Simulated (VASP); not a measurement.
# Nb: surface energy

Nb, slab, 7 atoms in the cell. PBE; PAW potentials Nb_sv (PBE set).

Crystal: Nb, Im-3m; Vacuum (Å): 12; k-point spacing in the plane (1/Å): 0.25; Face: (1 1 0); Atomic planes: 7; Free planes on each face: all; Starting cell: bulk cell relaxed first with the same functional.

## Input

INCAR.step1:
```
ALGO     = Normal         # electronic algorithm
EDIFF    = 1E-7           # SCF threshold, eV
ENCUT    = 440            # plane-wave cutoff, eV
GGA      = PE             # functional
ISMEAR   = 1              # smearing method
KPAR     = 4            
LASPH    = True           # aspherical terms in the spheres
LCHARG   = False          # write CHGCAR
LREAL    = False          # projectors in reciprocal space
LWAVE    = False          # write WAVECAR
NELM     = 120            # most SCF steps
PREC     = Accurate       # precision mode
SIGMA    = 0.1            # smearing width, eV
```

INCAR.step3, as INCAR.step1 but for:
```
+ DIPOL = 0.5 0.5 0.5
+ EDIFFG = -0.005
+ IBRION = 2
+ IDIPOL = 3
+ ISIF = 2
+ LDIPOL = True
+ LVACPOTAV = True
+ LVHAR = True
+ NSW = 80
```

KPOINTS.step1:
```
Automatic mesh
0
Gamma
  10 10 23
  0 0 0
```

KPOINTS.step2:
```
Automatic mesh
0
Gamma
  10 10 1
  0 0 0
```

POSCAR.step1:
```
Nb
1.0
    2.8639595527      0.0000000000      0.0000000000
   -0.9546531842      2.7001669610      0.0000000000
    0.9546531842      1.3500834805      2.3384131827
Nb
1
Direct
    0.0000000000      0.0000000000      0.0000000000
```

POSCAR.step2:
```
Nb
1.0
    2.8639595527      0.0000000000      0.0000000000
   -0.9546531842      2.7001669610      0.0000000000
    0.0000000000      0.0000000000     26.0304790937
Nb
7
Direct
    0.2500000000      0.2500000000      0.2304990230
    0.7500000000      0.7500000000      0.3203326820
    0.2499999999      0.2500000000      0.4101663410
    0.7499999999      0.7499999999      0.5000000000
    0.2499999999      0.2499999999      0.5898336590
    0.7499999999      0.7499999999      0.6796673180
    0.2499999998      0.2499999999      0.7695009770
```

Commands (each step's output is kept before the next begins):
```
cat potpaw_PBE.64/Nb_sv/POTCAR > POTCAR
cp INCAR.step1 INCAR
cp KPOINTS.step1 KPOINTS
cp POSCAR.step1 POSCAR
mpirun -np 4 vasp_std > vasp.out
rm WAVECAR CHG
cp KPOINTS.step2 KPOINTS
cp POSCAR.step2 POSCAR
mpirun -np 4 vasp_std > vasp.out
rm WAVECAR CHG
cp INCAR.step3 INCAR
mpirun -np 4 vasp_std > vasp.out
```

## Result

- Surface energy (J/m²): 2.03
- Surface energy, atoms not relaxed (J/m²): 2.11
- Work function, upper and lower face (eV): 4.45, 4.45

Work function: 4.45 eV on both faces.

Spacings from the top against the bulk: -5.9 %, +0.4 %, -0.7 %.

VASP 6.6.1 took 711 s on 4 cores (Intel Xeon 6975P-C (Granite Rapids)), a shared host.
